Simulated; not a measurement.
# LiBr: one crystal by all-electron and frozen-core methods

Aim: solve LiBr at one geometry with full-potential LAPW, PAW on the default files and datasets made for this crystal, and see where they agree.

Program: an electronic-structure code. Level of theory: DFT PBE, scalar-relativistic. These are calculated values, not measurements.

1 further run of the same task is left out (set aside as unsound or not needed).

### Step 1. The structure to begin with

Symmetry: P6_3mc, No. 186, hexagonal system. The conventional cell has a = 4.192 Å, b = 4.192 Å, c = 6.744 Å, α = 90.00°, β = 90.00°, γ = 120.00°. Li (site symmetry 3m) has 4 Br at 2.55 to 2.56 Å as nearest neighbours. Around Br (site symmetry 3m) lie 4 Li at 2.55 to 2.56 Å.

Coordinates:

```xyz
4
Lattice="4.1920 0.0000 0.0000 -2.0960 3.6304 0.0000 0.0000 0.0000 6.7440" Properties=species:S:1:pos:R:3 pbc="T T T"
Li    0.0000    2.4202   -0.0118
Li    2.0960    1.2101    3.3602
Br    0.0000    2.4202    2.5475
Br    2.0960    1.2101    5.9195
```

The cell was relaxed by PAW from a hypothetical start (wurtzite type); it needn't be the stable phase of this composition.

Atoms are numbered in the order of the input: Li1, Li2, Br3, Br4.

### Step 2. Full-potential LAPW

Input file input.yaml:

```yaml
crystal:
  lattice:
    - [4.1919835616, 0.0, 0.0]
    - [-2.0959917808, 3.6303642566, 0.0]
    - [0.0, 0.0, 6.7439740119]
  atoms:
    - { symbol: Li, position: [0.3333333333, 0.6666666667, -0.0017479381] }
    - { symbol: Li, position: [0.6666666667, 0.3333333333, 0.4982520619] }
    - { symbol: Br, position: [0.3333333333, 0.6666666667, 0.3777479381] }
    - { symbol: Br, position: [0.6666666667, 0.3333333333, 0.8777479381] }
kpoints:
  mp_grid: { grid: [10, 10, 5] }
  band_path:
    path:
      - [0.0, 0.0, 0.0]
      - [0.5, 0.0, 0.0]
      - [0.3333333333, 0.3333333333, 0.0]
      - [0.0, 0.0, 0.0]
      - [0.0, 0.0, 0.5]
      - [0.5, 0.0, 0.5]
      - [0.3333333333, 0.3333333333, 0.5]
      - [0.0, 0.0, 0.5]
      - [0.5, 0.0, 0.5]
    npoints: 8
scf:
  occupations: { method: fermi_dirac, width: 0.05 }
hamiltonian:
  xc: pbe
  pseudopotentials: { kind: all_electron, lapw: { basis_error: 0.0005 } }
output:
  forces: true
  stress: true
  eigenvalues: true
  fatbands: true
  populations: true
  dos: { projected: true, de: 0.2, e_range: [-14, 8] }
```

Standard output:

```text
Li: projections on atomic orbitals take those of the free atom 1s2 2s1, of charge +0.00 (hamiltonian.pseudopotentials.projection_atoms)
Br: projections on atomic orbitals take those of the free atom 1s2 2s2 2p6 3s2 3p6 3d10 4s2 4p5, of charge +0.00 (hamiltonian.pseudopotentials.projection_atoms)
LAPW: plane waves up to 7.049 Å⁻¹, error target 5.0e-4 eV per atom; small_component_spin mean_spin; Li in spheres of 1.096 Å, 3 of its electrons in bands, Dirac shells []; Br in spheres of 1.457 Å, 25 of its electrons in bands, Dirac shells []
Engine: dft
Pseudopotentials: kind: all_electron
Pseudopotential: Li, LAPW, valence charge 3, Koelling and Harmon's equation, gaussian nucleus
Pseudopotential: Br, LAPW, valence charge 25, Koelling and Harmon's equation, gaussian nucleus
Functional definition: PBE
  parameter kappa = 0.804
  parameter beta = 0.06672455060314922
  exchange = pbe_x(kappa = kappa, mu = beta*pi^2/3)
  correlation = pbe_c(beta = beta)
Crystal: 4 atoms, lattice volume = 102.633 Å³
Basis set: ecut = 189.32991179366286 eV, 603 PW (Γ), exchange–correlation at level 2
Bands: 34, of which v1, the nominal top of the filled ones, is band 28 counted from 1 (27 counted from 0)
Symmetry: 12 space group operations
Space group: P63mc (ITA 186), of the structure as read, at distance tolerance 4.7e-5 Å
k-points: 42 of 500 (time reversal used)
Non-local potential: Li, projectors of the file, none
Non-local potential: Br, projectors of the file, none
Initial density: superposition of atomic densities (chi_scale 0.1, normalization cell, long waves kept (reshape's long-wave potential 0.00 eV rms))
Initial wavefunctions: plane waves of lowest kinetic energy (no species holds an atomic orbital)
Functional: x = pbe(κ = 0.804, μ = 0.2195149727645171), c = pbe(β = 0.06672455060314922)
iter 1 solved again at ethr=9.35e-4 eV; its pass at ethr=1.00e-1 eV (dr2=5.24e-1 eV) is discarded
SCF iter   1: F=—  HF=-142266.074883 eV  |F-HF|=—  |Δ(HF+E_count)|=         —  Δρ=1.59e-2  dr2=5.24e-1  ethr=9.35e-4  ⟨swp⟩=2.3  Hψ=9070  notcnv=0
preconditioner: auto → Resta (q_TF=auto, 2.466 Å⁻¹)  ε∞=2.4  [insulator: Δε(μ)=5.076 eV  Ē_g=12.366 eV  σ=0.050 eV  W_gap=1.00  n_scr=22 (ndim 8)  ℏωp=14.7 eV  f_vac=0.109  D(μ)=0.00/eV (n_scr^D=0)  ε∞_Penn≈2.4]
SCF iter   2: F=—  HF=-142265.937433 eV  |F-HF|=—  |Δ(HF+E_count)|=   1.37e-1  Δρ=8.35e-3  dr2=1.51e-1  ethr=9.35e-4  ⟨swp⟩=2.0  Hψ=4327  notcnv=0  defer=1
SCF iter   3: F=—  HF=-142265.960858 eV  |F-HF|=—  |Δ(HF+E_count)|=   2.34e-2  Δρ=3.40e-3  dr2=2.82e-2  ethr=2.70e-4  ⟨swp⟩=2.0  Hψ=4326  notcnv=0
iter 4 solved again at ethr=1.52e-6 eV; its pass at ethr=5.04e-5 eV (dr2=8.49e-4 eV) is discarded
SCF iter   4: F=—  HF=-142265.976830 eV  |F-HF|=—  |Δ(HF+E_count)|=         —  Δρ=6.45e-4  dr2=8.51e-4  ethr=1.52e-6  ⟨swp⟩=2.0  Hψ=7250  notcnv=0
the basis was enlarged: its passes take 399.4 KiB over the memory plan, 1 of 1 planned eigensolver slots
SCF iter   5: F=—  HF=-142265.977595 eV  |F-HF|=—  |Δ(HF+E_count)|=   7.65e-4  Δρ=2.79e-4  dr2=9.35e-5  ethr=1.52e-6  ⟨swp⟩=3.0  Hψ=4452  notcnv=0
SCF iter   6: F=—  HF=-142265.978008 eV  |F-HF|=—  |Δ(HF+E_count)|=   4.13e-4  Δρ=6.57e-5  dr2=6.36e-6  ethr=1.67e-7  ⟨swp⟩=3.0  Hψ=4395  notcnv=0
SCF iter   7: F=—  HF=-142265.978047 eV  |F-HF|=—  |Δ(HF+E_count)|=   3.94e-5  Δρ=7.66e-6  dr2=1.11e-7  ethr=1.13e-8  ⟨swp⟩=3.0  Hψ=4410  notcnv=0
SCF iter   8: F=-142265.978048 eV  HF=-142265.978048 eV  |F-HF|=1.70e-8  |Δ(HF+E_count)|=   5.74e-7  Δρ=1.93e-6  dr2=5.71e-9  ethr=1.98e-10  ⟨swp⟩=3.0  Hψ=4374  notcnv=0
SCF 1 converged in 8 iterations: F = -142265.978048 eV  dr2 = 5.71e-9
NSCF: frozen V_eff on 65 k-points
SCF converged after 8 iterations
Free energy (F): -142265.978048 eV
Harris-Foulkes:  -142265.978048 eV  (|F-HF|=1.70e-8)
Internal energy: -142265.978048 eV  (E = F + TS)
E sigma→0 (E₀):  -142265.978048 eV
Fermi energy:    3.763388 eV
--- Per-component energies (eV) ---
  E_band       = -4237.101579
  E_kinetic    = 145826.737434
  E_xc         = -5126.639256
  E_electrostatic = -282966.076225  (all electrons and nuclei)
  E_smearing   = -0.000000  (= −TS)
  E_closure    = 0.000000  (closes the sum)
  E_atoms      = -142252.625096  (free atoms, spherical and without spin; not in F)
  Σ components = -142265.978048   (vs F -142265.978048, Δ=0.00e0)
  Basis errors (estimates in eV, not in F): energy 2.5e-4 per atom: plane waves 2.3e-4 (1.3e-4 summed), levels above the bands 7.9e-59, relativity 3.0e-9, radial functions 2.0e-5, core shells 8.7e-12; eigenvalues (radial functions only) 1.9e-6; not estimated: angular momenta, meshes, grids; target (lapw.basis_error) 5.0e-4; muffin-tin radii Li 1.096 Å, Br 1.457 Å
--- Forces (eV/Å), atoms counted from 1 ---
  atom   1  Li    -0.00000000    -0.00000000     0.00020191
  atom   2  Li    -0.00000000     0.00000000     0.00020191
  atom   3  Br     0.00000000    -0.00000000    -0.00021588
  atom   4  Br    -0.00000000     0.00000000    -0.00021588
  max |Σ_I F_I| component: 2.79e-5 eV/Å
--- Stress (GPa, compression-positive) ---
        0.001914       0.000000      -0.000000
        0.000000       0.001914      -0.000000
       -0.000000      -0.000000      -0.003507
  P = ⅓ Tr σ = 0.0001 GPa (0.001 kbar)
--- Band table (eV; the first three rows and the last of 42) ---
  k-point 0: bands = ["-228.5014", "-228.5014", "-163.9172", "-163.9172", "-163.9172", "-163.9172", "-163.9168", "-163.9168", "-57.2150", "-57.2150", "-57.2150", "-57.2150", "-57.2147", "-57.2147", "-57.2135", "-57.2135", "-57.2135", "-57.2135", "-42.5103", "-42.5098", "-11.5841", "-11.3402", "-0.8121", "0.8574", "0.8574", "1.1885", "1.1885", "1.2451", "6.1558", "8.1039", "9.8631", "9.8631", "10.2773", "10.7765"]
  k-point 1: bands = ["-228.5014", "-228.5014", "-163.9172", "-163.9172", "-163.9172", "-163.9172", "-163.9168", "-163.9168", "-57.2150", "-57.2150", "-57.2150", "-57.2150", "-57.2147", "-57.2147", "-57.2135", "-57.2135", "-57.2135", "-57.2135", "-42.5103", "-42.5098", "-11.5621", "-11.3648", "-0.6569", "0.8876", "0.8876", "0.9799", "1.1554", "1.1554", "6.4570", "8.0282", "9.8765", "9.8765", "10.1946", "10.5937"]
  k-point 2: bands = ["-228.5014", "-228.5014", "-163.9172", "-163.9172", "-163.9172", "-163.9172", "-163.9168", "-163.9168", "-57.2150", "-57.2150", "-57.2150", "-57.2150", "-57.2147", "-57.2147", "-57.2135", "-57.2135", "-57.2135", "-57.2135", "-42.5101", "-42.5100", "-11.5033", "-11.4280", "-0.2234", "0.3870", "0.9681", "0.9681", "1.0703", "1.0703", "7.1230", "7.7267", "9.9838", "9.9838", "10.1357", "10.2471"]
  k-point 41: bands = ["-228.5014", "-228.5014", "-163.9172", "-163.9172", "-163.9172", "-163.9172", "-163.9168", "-163.9168", "-57.2150", "-57.2150", "-57.2150", "-57.2150", "-57.2146", "-57.2146", "-57.2135", "-57.2135", "-57.2135", "-57.2135", "-42.5097", "-42.5096", "-11.3103", "-11.3007", "-0.3834", "-0.3553", "-0.1326", "0.0378", "0.7450", "0.8136", "8.5783", "8.6240", "9.1834", "9.5807", "11.1863", "11.3551"]
--- Löwdin populations: 4 sites ---
  site symbol       q [e]
     0     Li      2.3351
     1     Li      2.3351
     2     Br     35.6070
     3     Br     35.6070
  spilling = 0.001525 (of n_electrons = 76.000000)
```

Wall time 69 s (1 thread, shared host).

This run gives: pressure 0.00 GPa; gap 4.91 eV, direct at Γ.

At the corners of the path (eV, zero at the valence-band top):

| point | band 25 | band 26 | band 27 | band 28 | band 29 | band 30 | band 31 |
| --- | --- | --- | --- | --- | --- | --- | --- |
| Γ | -0.39 | -0.06 | -0.06 | 0.00 | 4.91 | 6.86 | 8.62 |
| M | -1.19 | -0.91 | -0.60 | -0.34 | 6.82 | 6.89 | 7.75 |
| K | -1.25 | -0.98 | -0.86 | -0.86 | 6.72 | 8.63 | 8.91 |
| Γ | -0.39 | -0.06 | -0.06 | 0.00 | 4.91 | 6.86 | 8.62 |
| A | -0.23 | -0.23 | -0.23 | -0.23 | 6.21 | 6.21 | 8.85 |
| L | -0.65 | -0.65 | -0.60 | -0.60 | 6.34 | 6.34 | 8.56 |
| H | -1.40 | -1.40 | -0.43 | -0.43 | 7.47 | 7.47 | 7.96 |
| A | -0.23 | -0.23 | -0.23 | -0.23 | 6.21 | 6.21 | 8.85 |
| L | -0.65 | -0.65 | -0.60 | -0.60 | 6.34 | 6.34 | 8.56 |

### Step 3. PAW on the default files

input.yaml: that of step 2 with these lines changed.

```diff
@@ -28,3 +28,3 @@
   xc: pbe
-  pseudopotentials: { kind: all_electron, lapw: { basis_error: 0.0005 } }
+  pseudopotentials: { kind: paw }
 output:
@@ -33,4 +33,5 @@
   eigenvalues: true
-  fatbands: true
+  efg: { contact_densities: true }
   populations: true
+  bader: true
   dos: { projected: true, de: 0.2, e_range: [-14, 8] }
```

Standard output, shortened:

```text
[...]
Pseudopotentials: kind: paw
Pseudopotential: Li, paw, valence charge 3, recommended cutoff 420 eV (normal)
Pseudopotential: Br, paw, valence charge 7, recommended cutoff 420 eV (normal)
[... 1 set-up line as earlier in the session ...]
[...]
Crystal: 4 atoms, lattice volume = 102.633 Å³
Basis set: ecut = 420 eV, 1985 PW (Γ), exchange–correlation on 60×60×96 points (8 copies of the dense FFT grid, shifted against one another)
Bands: 14, of which v1, the nominal top of the filled ones, is band 10 counted from 1 (9 counted from 0)
[... 2 set-up lines as earlier in the session ...]
k-points: 42 of 500 (time reversal used)
[...]
SCF iter   1: F=—  HF=-5982.034996 eV  |F-HF|=—  |Δ(HF+E_count)|=         —  Δρ=2.90e-4  dr2=7.89e-5  ethr=1.77e-3  ⟨swp⟩=7.0  Hψ=3655  notcnv=0
[...]
  atom   3  Br V_zz =    -0.143660   η = 0.0000   by run symmetry: allowed
            electrostatic potential = -4903.441896 V   contact ρ = 293234.091660 e/Å³
  atom   4  Br V_zz =    -0.143660   η = 0.0000   by run symmetry: allowed
            electrostatic potential = -4903.441896 V   contact ρ = 293234.091660 e/Å³
--- Band table (eV; the first three rows and the last of 42) ---
  k-point 0: bands = ["-43.7061", "-43.7056", "-12.7717", "-12.5273", "-2.0036", "-0.3328", "-0.3328", "-0.0016", "-0.0016", "0.0550", "4.9670", "6.9141", "8.6721", "8.6721"]
[...]
--- Löwdin populations: 4 sites ---
  site symbol       q [e]
     0     Li      2.3695
     1     Li      2.3695
     2     Br      7.5720
     3     Br      7.5720
  spilling = 0.005842 (of n_electrons = 20.000000)
--- Bader charges: 4 sites ---
  site symbol  charge [e]  shift [e]
     0     Li      0.8857     0.0005
     1     Li      0.8857     0.0005
     2     Br     -0.8857     0.0005
     3     Br     -0.8857     0.0005
  estimated error of the sums over rays = 1.4e-4 e
```

Run time: 38 s. Hardware: 1 thread, shared host.

This run gives: pressure 0.00 GPa; gap 4.91 eV, direct at Γ; Vzz Li1 0.01 (η = 0.00), Br3 -0.14 (η = 0.00) (10²¹ V/m²).

```csv
atom,Bader charge (e),basin volume (Å³)
Li1,+0.89,4.12
Br3,-0.89,46.55
```

### Step 4. Datasets made for this crystal

input.yaml: that of step 3 with these lines changed.

```diff
@@ -28,3 +28,3 @@
   xc: pbe
-  pseudopotentials: { kind: paw }
+  pseudopotentials: { kind: all_electron, datasets: crystal }
 output:
@@ -34,4 +34 @@
   efg: { contact_densities: true }
-  populations: true
-  bader: true
-  dos: { projected: true, de: 0.2, e_range: [-14, 8] }
```

Standard output, shortened:

```text
[...]
[... 1 set-up line as earlier in the session ...]
Pseudopotential: Li, paw, valence charge 3, recommended cutoff 160 eV (normal), Koelling and Harmon's equation, gaussian nucleus
Pseudopotential: Br, paw, valence charge 7, recommended cutoff 160 eV (normal), Koelling and Harmon's equation, gaussian nucleus
[... 1 set-up line as earlier in the session ...]
[...]
Crystal: 4 atoms, lattice volume = 102.633 Å³
Basis set: ecut = 160 eV, 463 PW (Γ), exchange–correlation on 36×36×60 points (8 copies of the dense FFT grid, shifted against one another)
Bands: 12, of which v1, the nominal top of the filled ones, is band 8 counted from 1 (7 counted from 0)
[... 2 set-up lines as earlier in the session ...]
k-points: 42 of 500 (time reversal used)
[...]
       -0.000000      -0.000000      -0.005596
  P = ⅓ Tr σ = -0.0017 GPa (-0.017 kbar)
  It holds what live shells' own plane waves past their cutoff add
--- PAW observables at the nuclei: V_zz in 10²¹ V/m², potentials from the cell's mean, atoms counted from 1 ---
  atom   1  Li V_zz =    +0.004701   η = 0.0000   by run symmetry: allowed
            electrostatic potential = -164.261757 V   contact ρ = 94.388019 e/Å³
  atom   2  Li V_zz =    +0.004701   η = 0.0000   by run symmetry: allowed
            electrostatic potential = -164.261757 V   contact ρ = 94.388019 e/Å³
  atom   3  Br V_zz =    -0.140577   η = 0.0000   by run symmetry: allowed
            electrostatic potential = -4903.273210 V   contact ρ = 293308.320485 e/Å³
  atom   4  Br V_zz =    -0.140577   η = 0.0000   by run symmetry: allowed
            electrostatic potential = -4903.273210 V   contact ρ = 293308.320485 e/Å³
--- Band table (eV; the first three rows and the last of 42) ---
  k-point 0: bands = ["-11.5841", "-11.3401", "-0.8122", "0.8574", "0.8574", "1.1885", "1.1885", "1.2451", "6.1556", "8.1038"]
[...]
```

Run time: 19 s. Hardware: 1 thread, shared host.

In short: pressure 0.00 GPa; gap 4.91 eV, direct at Γ; Vzz Li1 0.00 (η = 0.00), Br3 -0.14 (η = 0.00) (10²¹ V/m²).

```csv
atom,contact density (e/Å³)
Li1,94.38802
Br3,293308.3
```

### Step 5. Comparison

Highest filled and lowest empty level at the labelled points (eV from each run's valence-band top):

| point | LAPW top | LAPW bottom | PAW top | PAW bottom | crystal datasets top | crystal datasets bottom |
| --- | --- | --- | --- | --- | --- | --- |
| Γ | 0.00 | 4.91 | 0.00 | 4.91 | 0.00 | 4.91 |
| M | -0.34 | 6.82 | -0.34 | 6.82 | -0.34 | 6.82 |
| K | -0.86 | 6.72 | -0.86 | 6.72 | -0.86 | 6.72 |
| Γ | 0.00 | 4.91 | 0.00 | 4.91 | 0.00 | 4.91 |
| A | -0.23 | 6.21 | -0.23 | 6.21 | -0.23 | 6.21 |
| L | -0.60 | 6.34 | -0.60 | 6.34 | -0.60 | 6.34 |
| H | -0.43 | 7.47 | -0.43 | 7.47 | -0.43 | 7.47 |
| A | -0.23 | 6.21 | -0.23 | 6.21 | -0.23 | 6.21 |
| L | -0.60 | 6.34 | -0.60 | 6.34 | -0.60 | 6.34 |

```
          method  pressure (GPa)  gap (eV)  Vzz Li1 (10²¹ V/m²)  Vzz Br3 (10²¹ V/m²)  SCF cycles, all passes
            LAPW            0.00      4.91                    –                    –                       8
             PAW            0.00      4.91                 0.01                -0.14                       6
crystal datasets            0.00      4.91                 0.00                -0.14                       8
```

### Step 6. Summary of results

| quantity | value |
| --- | --- |
| pressure | LAPW 0.00, PAW 0.00, crystal datasets 0.00 GPa |
| gap (LAPW) | 4.91 eV, direct at Γ |
| Bader charges (PAW) | Li1 +0.89, Br3 -0.89 e |

In words: The pressure is within half a GPa of zero, so the volume is close to equilibrium at this level. A gap opens: 4.91 eV, direct at Γ. It is the Kohn-Sham gap of a semilocal functional, which mostly lies below the gap found in experiment. The top eV of the valence band is mostly Br 4p (99 % of the projected weight). The projection holds only the free atom's occupied shells (Li 2s, Br 4s, Br 4p in this range). The field gradient at Br3, the largest by crystal datasets, is -0.14 by PAW and -0.14 by crystal datasets (10²¹ V/m²), within 5 %. PAW lies less than 0.01 GPa from LAPW in pressure and less than 0.01 eV in the gap. LAPW took about 1.8 times as long as PAW (69 s against 38 s, on a shared host and with the outputs that each input asks for).
